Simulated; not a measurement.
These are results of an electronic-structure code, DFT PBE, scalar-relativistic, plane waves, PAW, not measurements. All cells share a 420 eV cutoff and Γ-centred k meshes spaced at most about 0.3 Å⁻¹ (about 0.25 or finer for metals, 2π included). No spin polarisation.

Temperature and zero-point effects are left out.

Two forms of Zr3SiF2 were relaxed alike.

1.

```cif
data_structure
_symmetry_space_group_name_H-M 'P-3m1'
_symmetry_Int_Tables_number 164
_cell_length_a 4.1214
_cell_length_b 4.1214
_cell_length_c 6.9567
_cell_angle_alpha 90.000
_cell_angle_beta 90.000
_cell_angle_gamma 120.000
_cell_volume 102.33
loop_
_atom_site_label
_atom_site_type_symbol
_atom_site_symmetry_multiplicity
_atom_site_Wyckoff_symbol
_atom_site_fract_x
_atom_site_fract_y
_atom_site_fract_z
_atom_site_occupancy
Zr1 Zr 2 d 0.33333 0.66667 0.66219 1
Zr2 Zr 1 a 0.00000 0.00000 0.00000 1
Si1 Si 1 b 0.00000 0.00000 0.50000 1
F1 F 2 d 0.33333 0.66667 0.98111 1
```

2.

```cif
data_structure
_symmetry_space_group_name_H-M 'R-3m:H'
_symmetry_Int_Tables_number 166
_cell_length_a 6.2369
_cell_length_b 6.2369
_cell_length_c 12.1448
_cell_angle_alpha 90.000
_cell_angle_beta 90.000
_cell_angle_gamma 120.000
_cell_volume 409.13
loop_
_atom_site_label
_atom_site_type_symbol
_atom_site_symmetry_multiplicity
_atom_site_Wyckoff_symbol
_atom_site_fract_x
_atom_site_fract_y
_atom_site_fract_z
_atom_site_occupancy
Zr1 Zr 9 d 0.83333 0.16667 0.16667 1
Si1 Si 3 a 0.00000 0.00000 0.00000 1
F1 F 6 c 0.33333 0.66667 0.39183 1
```

Question: Which would you expect to be lower, and how large is the difference?

Answer: Cell 1 is lower, by 0.45 eV/atom. Cell 1 has space group P-3m1 (No. 164), 17.1 Å³/atom and no gap on its mesh; cell 2 has space group R-3m (No. 166), 22.7 Å³/atom and no gap. The shortest distance is 2.22 Å (Zr–F) in cell 1 and 2.23 Å (Zr–F) in cell 2. The denser one is the lower, and pressure would at first widen the difference. In cell 1, around Zr on a site of symmetry 3m lie 1 F at 2.22 Å and 3 Si at 2.63 Å; Si is surrounded by 6 Zr at 2.63 Å; F has 1 Zr at 2.22 Å, 3 Zr at 2.38 Å and 3 F at 2.39 Å; 1 more site not described. In cell 2, around Zr lie 2 F at 2.23 Å, 2 Si at 2.71 Å and 4 Zr at 3.12 Å; around Si lie 6 Zr at 2.71 Å; F has 3 Zr at 2.23 Å. Both come from invented guesses.

Cells relaxed within their symmetry can be saddle points.
